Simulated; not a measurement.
Mn, beta-Sn type: geometry optimisation

The calculation used an electronic-structure code, DFT, PBEsol, plane waves (420 eV) with PAW, scalar-relativistic. The PAW files were generated under PBE, with cores re-solved for the functional.

k-point mesh 14×14×10, Fermi-Dirac smearing 0.05 eV, starting moments 3.00 ×2 μB. Cell and atoms relax.

Starting structure:

```yaml
crystal:
  lattice:
    - [-2.2438589898, 2.2438589898, 1.2251470084]
    - [2.2438589898, -2.2438589898, 1.2251470084]
    - [2.2438589898, 2.2438589898, -1.2251470084]
  atoms:
    - { symbol: Mn, position: [0.0, 0.0, 0.0], spin: 3.0 }
    - { symbol: Mn, position: [0.75, 0.25, 0.5], spin: 3.0 }
hamiltonian:
  xc: pbesol
  pseudopotentials:
    kind: paw
    paw:
      Mn: "pseudopotentials/Mn.paw"
basis:
  ecutwfc: 420
  fft_grid_basis: typed
kpoints:
  mp_grid: { grid: [14, 14, 10], shift: [0, 0, 0] }
magnetization:
  spin_polarized: true
scf:
  occupations: { method: fermi_dirac, width: 0.05 }
relax:
  max_steps: 60
  f_tol: 0.01
  cell: {}
output:
  write_density: true
  write_potential: true
  elf: true
  volumetric_format: npy
```

The pressure at the start is -14.5 GPa. By how much does the volume change?

From 12.34 to 10.45 Å³ per atom, -15.3 %. The final cell has a = 2.363 Å, b = 4.483 Å, c = 7.894 Å.

The cell has left the beta-Sn structure type; it ends in Fddd.

How much energy does the relaxation gain?

622.0 meV per atom.

Path of the relaxation (the plane waves are chosen anew near the end, which can shift the energy a little):

```
step  E − E(final) (meV/atom)  V (Å³/atom)  P (GPa)  max force (eV/Å)
   0                   621.99       12.337   -14.47             0.000
   1                   572.32       11.737   -11.45             0.004
   2                   546.48       11.181    -1.60             0.002
   3                   544.77       11.055     1.03             0.006
   4                   543.61       11.036     1.31             0.006
   5                   528.63       10.955     3.08             0.013
   6                   483.47       10.920     2.76             0.031
   7                   389.97       10.865     0.98             0.044
   8                   248.14       10.868    -3.00             0.021
   9                   122.20       10.605    -0.50             0.002
  10                    38.92       10.325     2.91             0.017
  11                    31.67       10.261     4.21             0.026
  12                    28.49       10.389    -0.31             0.005
  13                    28.37       10.372     0.01             0.004
  14                     5.72       10.372     3.02             0.004
  15                     0.57       10.420     1.11             0.005
  16                     0.04       10.458    -0.12             0.002
  17                     0.04       10.454    -0.01             0.003
  18                     0.00       10.454    -0.01             0.003
```

The k-point mesh keeps fewer symmetry operations than the starting structure has, so the cell can leave it.

Which magnetic state does it end in?

non-magnetic.

Cost: the PBEsol relaxation behind this (2 atoms in its input) needed 9.3 min (wall time) on 2 threads (processor not recorded). The program was a development build.
